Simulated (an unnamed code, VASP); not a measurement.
# TiCo2 in VASP and in the unnamed code

```xyz
3
Lattice="3.9349 0.0000 0.0000 -1.9675 3.4077 0.0000 0.0000 0.0000 2.8015" Properties=species:S:1:pos:R:3 pbc="T T T"
Ti    0.0000    0.0000    0.0000
Co    0.0000    2.2718    1.4008
Co    1.9675    1.1359    1.4008
```

Alike in both runs: functional PBE; k mesh 12 × 12 × 16; occupations gaussian, width 0.1 eV; no spin polarisation.

The unnamed code relaxed the structure, and its values are those at the end. VASP's run is a single point on that final structure, the one shown.

|  | VASP | unnamed code |
| --- | --- | --- |
| version | VASP 6.6.1 | unnamed code |
| potentials or method | VASP PAW PBE potentials, release 64 (Ti_sv, Co) | scalar-relativistic, plane waves, PAW |
| plane-wave cutoff (eV) | 520 | 420 |
| valence electrons in the cell | 30 | 46 |

The unnamed code gave:

- gap on the k mesh at the Fermi level (eV): none
- pressure (GPa): 0.0

**Question.** Which values does VASP return?

**Answer.** gap on the k mesh at the Fermi level (eV): none; pressure (GPa): -0.6.

A gap of «none» marks a metal or a gap that the smearing closes. The two sets of potentials don't hold the same shells in valence.

Spin polarisation is off, so any magnetic state and its effect on volume and gap are missing.

How long it took:

|  | VASP | unnamed code |
| --- | --- | --- |
| wall time | not given | 11 s |
| run on | 1 core | 4 threads |
| processor | Intel Xeon Platinum 8259CL (Skylake/Cascade Lake) | Intel Xeon Platinum 8488C (Sapphire Rapids) |
| launch command | `mpirun -np 1 vasp_std > vasp.out` | `dft run input.yaml --threads 4 --pin off --max-ram 8192MiB --backend cpu --events-out ev --progress --plain --runs-dir out` |

Each run was timed once on a host shared with other jobs, which can slow it. The unnamed code's time covers its whole relaxation, of 5 steps. The unnamed code was a development build.
